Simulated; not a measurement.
Here is an unrelaxed guess for SnF4.

```
Sn F
1.0
    -2.62989    2.62989    2.62989
     2.62989   -2.62989    2.62989
     2.62989    2.62989   -2.62989
Sn F
1 4
Direct
  0.00000 0.00000 0.00000
  0.00000 0.00000 0.50000
  0.00000 0.50000 0.00000
  0.50000 0.00000 0.00000
  0.50000 0.50000 0.50000
```

Computed with DFT PBE, scalar-relativistic, plane waves, PAW. Settings: cutoff 420 eV, Γ-centred mesh 6×6×6 on the computed 5-atom cell, Gaussian smearing of 0.10 eV; no spin polarisation.

The zero of energy is the elements' standard structures at the same level (F₂ as a molecule); no fitted shifts are applied. The references include grey tin.

Problem. What does a single point on this coarse mesh give?

Solution. The pressure is -15.1 GPa (it wants to contract), the largest force is 0.00 eV/Å (symmetry fixes the atoms), and the energy is −1.94 eV/atom against the elements. The shortest distance is 2.28 Å.

Problem. Is it a good guess?

Solution. A fair one: relaxing gains about 0.16 eV/atom (the start's value is from the coarse mesh, so the gain is rough) in 9 ionic steps and ends at −2.10 eV/atom on the finer mesh. The symmetry stays Im-3m (No. 229). The volume per atom shrinks by 18.5 %, from 14.6 to 11.9 Å³. The shortest distance goes from 2.28 Å (Sn–F) to 2.13 Å (Sn–F). Conventional cell: a = 4.913 Å. Around Sn lie 8 F at 2.13 Å; F has 2 Sn at 2.13 Å and 6 F at 2.46 Å.

The last run used a 12×12×12 mesh for its 5-atom cell and Gaussian smearing of 0.10 eV. The relaxation can't lower the symmetry of the start, and the grade says only how near the guess is to its own end. A structure relaxed within its symmetry needn't be a true minimum.

Wall time of the runs with 5 atoms in the input, where recorded: PBE single point, 1.5 s; PBE cell relaxation (2 runs), 10 to 11 s each. They ran on one thread of Arm Neoverse V2. Launch command: `dft run input.yaml --threads 1 --pin off --max-ram 2048MiB --backend cpu --events-out ev --progress --plain --runs-dir out`. This isn't a like-for-like benchmark. The hosts were shared with other jobs. The program was a development build.
